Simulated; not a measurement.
Level of theory: DFT PBE, scalar-relativistic, plane waves, PAW. Cutoff 420 eV, Γ-centred meshes of about 0.25 Å⁻¹ or finer for metals and 0.3 Å⁻¹ for insulators (2π included), Gaussian smearing. No spin polarisation.

Relaxed structures of La₂NbO₅, with energies over the first row. Coordination counts O atoms around La and Nb (those within 1.25 times the shortest such distance or 1.15 times the sum of covalent radii, 1.27 where that leaves under three; a plus sign parts nearer from farther groups).

```csv
#,form,sites,V (Å³/atom),coordination,ΔE (meV/atom)
1,I4/m,"La 8h; Nb 4e; O 16i, 4d",15.8,"La 8, Nb 4",0
2,I4mm,"La 2a, 2a; Nb 2a; O 2a, 4b, 4b",15.8,"La 4+4, Nb 1+4",55
```

A further structure, relaxed alike:

```
La Nb O
1.0
    -2.00621    2.00621    7.08136
     2.00621   -2.00621    7.08136
     2.00621    2.00621   -7.08136
La Nb O
2 1 5
Direct
  0.34036 0.34036 0.00000
  0.65964 0.65964 0.00000
  0.00000 0.00000 0.00000
  0.99507 0.49507 0.50000
  0.50493 0.00493 0.50000
  0.13906 0.13906 0.00000
  0.86094 0.86094 0.00000
  0.25000 0.75000 0.50000
```

Q: Place it among the others.

A: It is the highest, 227 meV/atom above row 1, with space group I-4m2 (No. 119) and 14.3 Å³/atom. Counting O atoms around La and Nb, this cell has La 2+9, Nb 6 and row 1 has La 8, Nb 4. Around La lie 2 O at 2.38 Å, 9 O at 2.85–3.08 Å and 4 Nb at 3.63 Å; Nb has 6 O at 1.97–2.01 Å and 8 La at 3.63 Å; O on a site of symmetry 2mm is surrounded by 2 Nb at 2.01 Å, 8 O at 2.76–2.86 Å and 4 La at 2.97–3.08 Å; O on a second site of symmetry 2mm has 1 Nb at 1.97 Å, 2 O at 2.55 Å, 4 O at 2.76–2.86 Å and 5 La at 2.85 Å; 1 more site not described.

In I4mm, I-4m2 an odd number of electrons in the primitive cell allows no gap without spin; a larger cell or a magnetic state could open one. A magnetic state wasn't ruled out in cells without spin, among them I-4m2. Cells relaxed within their symmetry can be saddle points.

Cost: 3 of the runs behind this (PBE cell relaxation; inputs of 8 to 16 atoms) took 5.4 to 13 min of wall time each, on one thread of AMD EPYC 7R43 (Zen 3). Launch command: `dft run input.yaml --threads 1 --pin off --max-ram 2560MiB --backend cpu --events-out ev --progress --plain --runs-dir out`. The hosts were shared, and the program was a development build.
